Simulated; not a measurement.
A free-standing Janus 1T monolayer of PbFBr, relaxed with r2SCAN. The sheet's in-plane cell has a = 4.137 Å, b = 4.137 Å (γ = 120.0°), and its outermost atoms lie 2.59 Å apart along the normal. Around Pb lie 3 F at 2.50 Å and 3 Br at 3.01 Å; around F lie 3 Pb at 2.50 Å; around Br lie 3 Pb at 3.01 Å.

```yaml
crystal:
  lattice:
    - [4.13671, 0.00000, 0.00000]
    - [-2.06835, 3.58250, 0.00000]
    - [0.00000, 0.00000, 29.33774]
  atoms:
    - { symbol: Pb, position: [0.00000, 0.00000, 0.31911] }
    - { symbol: F, position: [0.33333, 0.66667, 0.34478] }
    - { symbol: Br, position: [0.66667, 0.33333, 0.25643] }
```
The sheet repeats along a and b alone.

The questions ask for values computed with an electronic-structure code on this geometry. The cell comes from a prototype generator: it can be a known phase or a hypothetical one. No magnetic order is allowed.

Q: What gap does r2SCAN give, and where are the band edges?

A: With r2SCAN the valence top lies at K and the conduction bottom at Γ, 3.89 eV higher; the smallest vertical gap, at Γ–M (0.10 of the way from Γ), is 4.15 eV.

Q: What does PBE give for the gap (12×12×1 mesh)?

A: The PBE gap is indirect, 3.44 eV (K to Γ), below the direct gap of 3.69 eV at Γ–M (0.10 of the way from Γ). The gap differs by -0.45 eV from r2SCAN's.

Q: What does HSE06 give for the gap (6×6×1 mesh)?

A: With HSE06 the valence top lies at K–Γ (0.50 of the way from K) and the conduction bottom at Γ, 4.43 eV higher; the smallest vertical gap, at Γ–M (0.10 of the way from Γ), is 4.66 eV. The gap differs by +0.54 eV from r2SCAN's.

Q: How does the gap change from r2SCAN to HSE06+SOC (6×6×1)?

A: With HSE06+SOC the valence top lies at K–Γ (0.50 of the way from K) and the conduction bottom at Γ–M (0.10 of the way from Γ), 3.98 eV higher; the smallest vertical gap, at Γ–M (0.33 of the way from Γ), is 4.11 eV. Spin-orbit coupling itself accounts for -0.450 eV. The gap differs by +0.09 eV from r2SCAN's.

Q: How does the gap change from r2SCAN to PBE0 (6×6×1)?

A: The PBE0 gap is indirect, 5.14 eV (K–Γ (0.50 of the way from K) to Γ), below the direct gap of 5.37 eV at Γ–M (0.10 of the way from Γ). The gap differs by +1.25 eV from r2SCAN's.

Q: What do these levels agree on?

A: r2SCAN covers 46 % of the step from PBE to HSE06, while HSE06 needs about 13 times r2SCAN's rough cost (on a coarser mesh). Spin-orbit coupling moves the least or the direct gap by up to 0.55 eV, so it has to be included where a tenth of an eV counts. Among these functionals the gap stays indirect.

Only the levels marked +SOC include spin-orbit coupling.

Where an edge lies off the special points, it is a point of the mesh or the k point where a search put PBE's edge or least direct gap, reused for the other functionals, whose own edges may lie a little apart.

For some runs the program warns that the potential is rough where the density is thin, which bears on empty states near the vacuum.

Cost: 11 timed runs behind this (inputs of 3 atoms) took 4.5 s to 11 min of wall time each (median 34 s), on 4 threads of Arm Neoverse V2. Among them: PBE band structure, 6.5 s; r2SCAN single point, 13 s; r2SCAN relaxation, 20 s; PBE relaxation, 34 s; HSE06 single point, 2.9 min; PBE0 single point, 2.9 min. Launch command: `dft run input.yaml --threads 4 --pin off --max-ram 5529MiB --backend cpu --events-out ev --progress --plain --runs-dir out`. Each time covers all that its run computed. The hosts were shared, and the program was a development build.
